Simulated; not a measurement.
# Rb2TiF6 (element-swapped structure): how the settings move a single-point run

How sensitive is a single-point run of Rb2TiF6 (element-swapped structure) to its settings? A reference run comes first, then four runs with altered input.

Computed with an electronic-structure code (reference: DFT r2SCAN, plane waves, PAW, scalar-relativistic, no spin polarisation, unless a step's input says otherwise).

### Step 1. Starting point

It takes space group Fm-3m (No. 225, cubic). Conventional cell: a = 9.001 Å, b = 9.001 Å, c = 9.001 Å, α = 90.00°, β = 90.00°, γ = 90.00°. F (site symmetry 4mm) is surrounded by 1 Ti at 1.89 Å. Ti (site symmetry m-3m) is surrounded by 6 F at 1.89 Å. Rb (site symmetry -43m) is surrounded by 12 F at 3.20 Å.

As a file:

```cif
data_structure
_symmetry_space_group_name_H-M 'Fm-3m'
_symmetry_Int_Tables_number 225
_cell_length_a 9.0009
_cell_length_b 9.0009
_cell_length_c 9.0009
_cell_angle_alpha 90.000
_cell_angle_beta 90.000
_cell_angle_gamma 90.000
_cell_volume 729.21
loop_
_atom_site_label
_atom_site_type_symbol
_atom_site_symmetry_multiplicity
_atom_site_Wyckoff_symbol
_atom_site_fract_x
_atom_site_fract_y
_atom_site_fract_z
_atom_site_occupancy
F1 F 24 e 0.21000 0.00000 0.00000 1
Ti1 Ti 4 a 0.00000 0.00000 0.00000 1
Rb1 Rb 8 c 0.25000 0.75000 0.75000 1
```

### Step 2. Baseline

Input file input.yaml:

```yaml
crystal:
  lattice:
    - [0.0, 4.50043615, 4.50043615]
    - [4.50043615, 0.0, 4.50043615]
    - [4.50043615, 4.50043615, 0.0]
  atoms:
    - { symbol: F, position: [0.79, 0.21, 0.21] }
    - { symbol: F, position: [0.21, 0.79, 0.21] }
    - { symbol: F, position: [0.21, 0.79, 0.79] }
    - { symbol: F, position: [0.79, 0.21, 0.79] }
    - { symbol: F, position: [0.21, 0.21, 0.79] }
    - { symbol: F, position: [0.79, 0.79, 0.21] }
    - { symbol: Ti, position: [0.0, 0.0, 0.0] }
    - { symbol: Rb, position: [0.25, 0.25, 0.25] }
    - { symbol: Rb, position: [0.75, 0.75, 0.75] }
  symmetry: { tolerance: 0.0003 }
kpoints:
  mp_grid: { grid: [4, 4, 4], shift: [0, 0, 0] }
magnetization:
  spin_polarized: false
scf:
  occupations: { method: fermi_dirac }
hamiltonian:
  pseudopotentials: { kind: paw }
  xc: r2scan
basis:
  ecutwfc: 500
output:
  forces: true
  stress: true
  eigenvalues: true
```

On the command line:

```console
> dft run input.yaml --threads 1 --pin off --max-ram 2560MiB --backend cpu --events-out ev --progress --plain --runs-dir out
```

The program printed, shortened:

```text
Warning: RAYON_NUM_THREADS=1 ignored (pool sized by the plan → 1); use --threads N
[...]
Pseudopotentials: kind: paw
Pseudopotential: F, paw, valence charge 7, recommended cutoff 500 eV (meta_gga), F.paw
Pseudopotential: Ti, paw, valence charge 12, recommended cutoff 500 eV (meta_gga), Ti.paw
Pseudopotential: Rb, paw, valence charge 9, recommended cutoff 500 eV (meta_gga), Rb.paw
Functional definition: r2SCAN
[...]
Crystal: 9 atoms, lattice volume = 182.303 Å³
Basis set: ecut = 500 eV, 4645 PW (Γ), exchange–correlation on 192×192×192 points (64 copies of the dense FFT grid, shifted against one another)
Bands: 45, of which v1, the nominal top of the filled ones, is band 36 counted from 1 (35 counted from 0)
Symmetry: 48 space group operations
Space group: Fm-3m (ITA 225), of the structure as read, at distance tolerance 1.7e-3 Å
k-points: 8 of 64
[...]
SCF iter   1: F=—  HF=-13932.934803 eV  |F-HF|=—  |Δ(HF+E_count)|=         —  Δρ=1.42e-2  dr2=4.40e-1  dr2_τ=2.47e-1  ethr=1.77e-3  ⟨swp⟩=7.4  Hψ=1598  notcnv=0
[...]
SCF iter   8: F=-13933.011073 eV  HF=-13933.011073 eV  |F-HF|=1.43e-9  |Δ(HF+E_count)|=   1.72e-7  Δρ=2.12e-6  dr2=1.12e-8  dr2_τ=7.74e-10  ethr=1.39e-10  ⟨swp⟩=10.2  Hψ=1468  notcnv=0
[...]
SCF converged after 8 iterations
Free energy (F): -13933.011073 eV
[...]
E sigma→0 (E₀):  -13933.011073 eV
Fermi energy:    1.884527 eV
[...]
--- Forces (eV/Å), atoms counted from 1 ---
  atom   1  F     -0.33728011    -0.00000000    -0.00000000
  atom   2  F      0.00000000    -0.33728011    -0.00000000
  atom   3  F      0.33728011     0.00000000     0.00000000
  atom   4  F      0.00000000     0.33728011     0.00000000
  atom   5  F     -0.00000000     0.00000000    -0.33728011
  atom   6  F      0.00000000     0.00000000     0.33728011
  atom   7  Ti     0.00000000    -0.00000000     0.00000000
  atom   8  Rb    -0.00000000     0.00000000     0.00000000
[...]
--- Stress (GPa, compression-positive) ---
       -2.937905      -0.000000       0.000000
       -0.000000      -2.937905      -0.000000
       -0.000000       0.000000      -2.937905
  P = ⅓ Tr σ = -2.9379 GPa (-29.379 kbar)
--- Band table (eV; the first three rows and the last of 8) ---
[...]
```

Run time: 8.7 s. Hardware: 1 thread of Arm Neoverse V2, shared host; peak memory 0.91 GiB.

### Step 3. Variant: lower_state_search light, xc_grid 2, accuracy low

input.yaml: that of step 2 with these lines changed.

```diff
@@ -22,2 +22,3 @@
   occupations: { method: fermi_dirac }
+  lower_state_search: light
 hamiltonian:
@@ -27,2 +28,3 @@
   ecutwfc: 500
+  xc_grid: 2
 output:
@@ -31 +33,2 @@
   eigenvalues: true
+accuracy: low
```

On the command line:

```console
> dft run input.yaml --threads 1 --pin off --max-ram 2560MiB --backend cpu --events-out ev --progress --plain --runs-dir out
```

The program printed, shortened:

```text
Warning: RAYON_NUM_THREADS=1 ignored (pool sized by the plan → 1); use --threads N
[...]
[... 5 set-up lines as earlier in the session ...]
[...]
Crystal: 9 atoms, lattice volume = 182.303 Å³
Basis set: ecut = 500 eV, 4645 PW (Γ), exchange–correlation on 96×96×96 points (8 copies of the dense FFT grid, shifted against one another)
Bands: 45, of which v1, the nominal top of the filled ones, is band 36 counted from 1 (35 counted from 0)
[... 2 set-up lines as earlier in the session ...]
k-points: 8 of 64
[...]
SCF converged after 8 iterations
Free energy (F): -13933.011056 eV
[...]
E sigma→0 (E₀):  -13933.011056 eV
Fermi energy:    1.884511 eV
[...]
--- Forces (eV/Å), atoms counted from 1 ---
  atom   1  F     -0.33689375    -0.00000000     0.00000000
  atom   2  F      0.00000000    -0.33689375     0.00000000
  atom   3  F      0.33689375     0.00000000    -0.00000000
  atom   4  F      0.00000000     0.33689375     0.00000000
  atom   5  F     -0.00000000     0.00000000    -0.33689375
  atom   6  F     -0.00000000    -0.00000000     0.33689375
  atom   7  Ti     0.00000000    -0.00000000    -0.00000000
  atom   8  Rb     0.00000000     0.00000000     0.00000000
[...]
--- Stress (GPa, compression-positive) ---
       -2.938231       0.000000      -0.000000
        0.000000      -2.938231      -0.000000
        0.000000      -0.000000      -2.938231
  P = ⅓ Tr σ = -2.9382 GPa (-29.382 kbar)
--- Band table (eV; the first three rows and the last of 8) ---
[...]
```

It took 7.1 s on 1 thread of Arm Neoverse V2, shared host; peak memory 0.51 GiB.

Changing the search for lower states, numerical grids and accuracy level leaves the energy as it was (0.0 meV/atom).

### Step 4. Changing settings: hubbard.sites [{species: Ti, l: d, u_eff: 1.0}], hubbard.double_counting amf

input.yaml: that of step 2 with these lines changed.

```diff
@@ -25,2 +25,3 @@
   xc: r2scan
+  hubbard: { sites: [{ species: Ti, l: d, u_eff: 1.0 }], double_counting: amf }
 basis:
```

On the command line:

```console
> dft run input.yaml --threads 1 --pin off --max-ram 2560MiB --backend cpu --events-out ev --progress --plain --runs-dir out
```

The program printed:

```text
Warning: RAYON_NUM_THREADS=1 ignored (pool sized by the plan → 1); use --threads N
F: projections on atomic orbitals take those of the free atom [He] 2s2 2p5, of charge +0.00 (hamiltonian.pseudopotentials.projection_atoms); the dataset's partial waves leave at most 1.6e-8 of an orbital's norm unspanned inside its sphere
Ti: projections on atomic orbitals take those of the free atom [Ne] 3s2 3p6 3d2 4s2, of charge +0.00 (hamiltonian.pseudopotentials.projection_atoms); the dataset's partial waves leave at most 4.1e-7 of an orbital's norm unspanned inside its sphere
Rb: projections on atomic orbitals take those of the free atom [Ar 3d10] 4s2 4p6 5s1, of charge +0.00 (hamiltonian.pseudopotentials.projection_atoms); the dataset's partial waves leave at most 2.5e-6 of an orbital's norm unspanned inside its sphere
Engine: dft, aarch64-unknown-linux-gnu
[... 5 set-up lines as earlier in the session ...]
  parameter k0 = 0.174
  parameter k1 = 0.065
  parameter a1 = 4.9479
  exchange = r2scan_x(k0 = k0, k1 = k1, a1 = a1)
  correlation = r2scan_c
Crystal: 9 atoms, lattice volume = 182.303 Å³
Basis set: ecut = 500 eV, 4645 PW (Γ), exchange–correlation on 192×192×192 points (64 copies of the dense FFT grid, shifted against one another)
Bands: 45, of which v1, the nominal top of the filled ones, is band 36 counted from 1 (35 counted from 0)
[... 2 set-up lines as earlier in the session ...]
k-points: 8 of 64
Non-local potential: F, projectors of the file, l = 0: 2, l = 1: 2, l = 2: 1
Non-local potential: Ti, projectors of the file, l = 0: 3, l = 1: 2, l = 2: 3, l = 3: 1
Non-local potential: Rb, projectors of the file, l = 0: 3, l = 1: 2, l = 2: 2
PAW form: soft (Blöchl's): semilocal exchange-correlation on the pseudo side does not see the compensation charge
PAW frozen core: F, regenerated for the run's functional (the file was generated under x = pbe(κ = 0.804, μ = 0.2195149727645171), c = pbe(β = 0.06672455060314922))
PAW frozen core: Ti, regenerated for the run's functional (the file was generated under x = pbe(κ = 0.804, μ = 0.2195149727645171), c = pbe(β = 0.06672455060314922))
PAW frozen core: Rb, regenerated for the run's functional (the file was generated under x = pbe(κ = 0.804, μ = 0.2195149727645171), c = pbe(β = 0.06672455060314922))
PAW one-centre angular grid: F, 302 points (default); XC on 160 Gauss nodes
PAW one-centre angular grid: Ti, 590 points (default); XC on 160 Gauss nodes
PAW one-centre angular grid: Rb, 302 points (default); XC on 160 Gauss nodes
Initial density: superposition of atomic densities (chi_scale 0.1, normalization cell, long waves of neutral atoms under a Hubbard term (reshape's long-wave potential 0.01 eV rms, cloud 2.77 Å wide))
Initial wavefunctions: pseudopotential atomic-orbital guess
Functional: x = r2scan, c = r2scan; τ floored in thin density (d = 2e-4 eV/Å³)
SCF iter   1: F=—  HF=-13937.434435 eV  |F-HF|=—  |Δ(HF+E_count)|=         —  Δρ=9.95e-2  dr2=1.84e1  dr2_τ=4.04e-1  ethr=3.10e-3  ⟨swp⟩=7.9  Hψ=1638  notcnv=0
preconditioner: auto → Resta (q_TF=auto, 2.337 Å⁻¹)  ε∞=3.5  [insulator: Δε(μ)=3.209 eV  Ē_g=13.397 eV  σ=0.100 eV  W_gap=1.00  n_scr=50 (ndim 8)  ℏωp=21.3 eV  f_vac=0.115  D(μ)=0.00/eV (n_scr^D=0)  ε∞_Penn≈3.5]
SCF iter   2: F=—  HF=-13934.478738 eV  |F-HF|=—  |Δ(HF+E_count)|=    2.96e0  Δρ=5.11e-2  dr2=5.61e0  dr2_τ=6.05e-1  ethr=3.10e-3  ⟨swp⟩=4.9  Hψ=917  notcnv=0  defer=11
SCF iter   3: F=—  HF=-13933.391194 eV  |F-HF|=—  |Δ(HF+E_count)|=    1.09e0  Δρ=1.76e-2  dr2=1.18e0  dr2_τ=1.56e-2  ethr=3.10e-3  ⟨swp⟩=3.0  Hψ=792  notcnv=0  defer=24
SCF iter   4: F=—  HF=-13933.082308 eV  |F-HF|=—  |Δ(HF+E_count)|=   3.09e-1  Δρ=1.25e-2  dr2=3.95e-1  dr2_τ=1.58e-2  ethr=1.63e-3  ⟨swp⟩=4.2  Hψ=733  notcnv=0  defer=24
SCF iter   5: F=—  HF=-13933.025257 eV  |F-HF|=—  |Δ(HF+E_count)|=   5.71e-2  Δρ=4.54e-3  dr2=3.64e-2  dr2_τ=3.09e-3  ethr=5.49e-4  ⟨swp⟩=4.5  Hψ=846  notcnv=0  defer=12
SCF iter   6: F=—  HF=-13933.023025 eV  |F-HF|=—  |Δ(HF+E_count)|=   2.23e-3  Δρ=2.48e-3  dr2=1.63e-2  dr2_τ=5.97e-4  ethr=5.06e-5  ⟨swp⟩=2.0  Hψ=549  notcnv=0  defer=14
SCF iter   7: F=—  HF=-13933.021728 eV  |F-HF|=—  |Δ(HF+E_count)|=   1.30e-3  Δρ=3.61e-4  dr2=4.41e-4  dr2_τ=6.98e-6  ethr=2.27e-5  ⟨swp⟩=2.0  Hψ=383  notcnv=0  defer=14
SCF iter   8: F=—  HF=-13933.022137 eV  |F-HF|=—  |Δ(HF+E_count)|=   4.09e-4  Δρ=2.26e-4  dr2=1.31e-4  dr2_τ=6.83e-6  ethr=6.12e-7  ⟨swp⟩=2.2  Hψ=597  notcnv=0  defer=14
SCF iter   9: F=—  HF=-13933.022152 eV  |F-HF|=—  |Δ(HF+E_count)|=   1.51e-5  Δρ=5.21e-5  dr2=7.01e-6  dr2_τ=9.66e-8  ethr=1.82e-7  ⟨swp⟩=2.0  Hψ=379  notcnv=0  defer=14
SCF iter  10: F=—  HF=-13933.021997 eV  |F-HF|=—  |Δ(HF+E_count)|=   1.55e-4  Δρ=4.74e-6  dr2=3.22e-8  dr2_τ=6.71e-9  ethr=1.39e-10  ⟨swp⟩=13.4  Hψ=2030  notcnv=0
SCF iter  11: F=-13933.021997 eV  HF=-13933.021997 eV  |F-HF|=3.71e-9  |Δ(HF+E_count)|=   1.17e-7  Δρ=7.79e-7  dr2=1.34e-9  dr2_τ=1.69e-10  ethr=4.47e-11  ⟨swp⟩=3.2  Hψ=1208  notcnv=0
SCF 1 converged in 11 iterations: F = -13933.021997 eV  dr2 = 1.34e-9
SCF converged after 11 iterations
Free energy (F): -13933.021997 eV
Harris-Foulkes:  -13933.021997 eV  (|F-HF|=3.71e-9)
Internal energy: -13933.021997 eV  (E = F + TS)
E sigma→0 (E₀):  -13933.021997 eV
Fermi energy:    1.902133 eV
--- Per-component energies (eV) ---
  E_band       = -831.147443
  E_kinetic    = 1902.456449
  E_local      = -7595.545364  (includes V_loc(G=0)·N_el)
  E_nonlocal   = 779.309063
  E_hartree    = 2901.651988
  E_xc         = -819.652127
  E_vxc        = -1137.018939  (∫ρ·V_xc dr)
  E_hubbard    = -0.011299  (on-site DFT+U / exact-exchange correction)
  E_vhub       = -0.022598  (the Hubbard potential's part of the band-sum identity)
  E_paw        = -7538.954471  (= ΣΔE_a)
  E_vpaw       = -662.962869  (= ΣTr[D̂ρ^β])
  E_aug_tail   = 0.006210  (compensation charges beyond the density's cutoff)
  E_vtau       = 79.327369  (kinetic-family band-sum trace: ∫τ·v_τ [+ j·A + Jᵃ·Aᵃ] dr)
  E_ewald      = -3561.546785
  E_core_change = -0.735661  (= ΣΔE_core)
  E_smearing   = -0.000000  (= −TS)
  E_closure    = 0.000000  (closes the sum)
  Σ components = -13933.021997   (vs F -13933.021997, Δ=0.00e0)
DFT+U double counting: amf (around mean field; hamiltonian.hubbard.double_counting)
--- Forces (eV/Å), atoms counted from 1 ---
  atom   1  F     -0.33515248    -0.00000000    -0.00000000
  atom   2  F      0.00000000    -0.33515248    -0.00000000
  atom   3  F      0.33515248     0.00000000     0.00000000
  atom   4  F     -0.00000000     0.33515248     0.00000000
  atom   5  F     -0.00000000     0.00000000    -0.33515248
  atom   6  F     -0.00000000     0.00000000     0.33515248
  atom   7  Ti     0.00000000    -0.00000000     0.00000000
  atom   8  Rb    -0.00000000     0.00000000    -0.00000000
  atom   9  Rb    -0.00000000    -0.00000000     0.00000000
  max |Σ_I F_I| component: 5.42e-17 eV/Å
--- Stress (GPa, compression-positive) ---
       -2.931752       0.000000       0.000000
        0.000000      -2.931752       0.000000
        0.000000       0.000000      -2.931752
  P = ⅓ Tr σ = -2.9318 GPa (-29.318 kbar)
--- Band table (eV; the first three rows and the last of 8) ---
  k-point 0: bands = ["-58.1554", "-33.4032", "-33.4032", "-33.4032", "-24.0405", "-24.0050", "-21.8011", "-21.5288", "-21.5288", "-21.2050", "-21.2050", "-21.2050", "-7.6738", "-7.6738", "-7.6738", "-7.5240", "-7.5240", "-7.5240", "-3.1521", "-3.1521", "-3.0418", "-2.7593", "-2.7593", "-2.7593", "-2.2004", "-2.2004", "-2.2004", "-1.4073", "-1.4073", "-1.4073", "-1.1874", "-1.1874", "-1.1874", "-0.8544", "-0.8544", "-0.8544", "4.6911", "4.6911", "4.6911", "7.1181", "7.3117", "7.3117", "9.6887", "9.6887", "10.4028"]
  k-point 1: bands = ["-58.1554", "-33.4033", "-33.4032", "-33.4032", "-24.0328", "-24.0081", "-21.8043", "-21.5317", "-21.5317", "-21.2109", "-21.2023", "-21.2023", "-7.6417", "-7.6417", "-7.6116", "-7.5351", "-7.5351", "-7.5091", "-3.1801", "-3.1801", "-2.9856", "-2.8283", "-2.7699", "-2.7699", "-2.2673", "-2.1570", "-2.1570", "-1.4460", "-1.4460", "-1.3863", "-1.3259", "-1.1997", "-1.1997", "-0.8885", "-0.8885", "-0.8777", "4.6970", "4.7056", "4.7056", "7.2773", "7.2773", "7.6871", "10.0086", "10.0086", "10.1600"]
  k-point 2: bands = ["-58.1554", "-33.4033", "-33.4032", "-33.4032", "-24.0187", "-24.0176", "-21.8075", "-21.5345", "-21.5345", "-21.2167", "-21.1996", "-21.1996", "-7.5861", "-7.5861", "-7.5696", "-7.5696", "-7.5270", "-7.5144", "-3.2061", "-3.2061", "-2.9894", "-2.8289", "-2.7810", "-2.7810", "-2.3346", "-2.1155", "-2.1155", "-1.4838", "-1.4838", "-1.4693", "-1.3633", "-1.2085", "-1.2085", "-0.9256", "-0.9256", "-0.9031", "4.7017", "4.7191", "4.7191", "7.2458", "7.2458", "8.9463", "9.0867", "10.7115", "10.7115"]
  k-point 7: bands = ["-58.1554", "-33.4032", "-33.4032", "-33.4032", "-24.0166", "-24.0166", "-21.8098", "-21.5415", "-21.5318", "-21.2074", "-21.2041", "-21.2041", "-7.6104", "-7.5884", "-7.5573", "-7.5573", "-7.4846", "-7.4695", "-3.2736", "-3.1906", "-2.8956", "-2.8956", "-2.8538", "-2.7782", "-2.1920", "-2.1801", "-2.1801", "-1.4666", "-1.4666", "-1.4358", "-1.3480", "-1.3480", "-1.2622", "-0.9793", "-0.9164", "-0.9164", "4.7084", "4.7084", "4.7518", "7.0606", "7.2840", "9.5901", "9.5901", "10.0143", "10.5504"]
Occupation matrices written to <dir>
```

It took 13 s on 1 thread of Arm Neoverse V2, shared host; peak memory 0.97 GiB.

Changing the Hubbard U moves the energy by -1.2 meV/atom, and the gap on the mesh goes from 5.49 to 5.52 eV. The U term adds an energy of its own, so the shift says nothing about which run is better. Cost: 11 SCF cycles against 8, 13 s against 8.7 s.

(Part 1 of 2 ends here.)
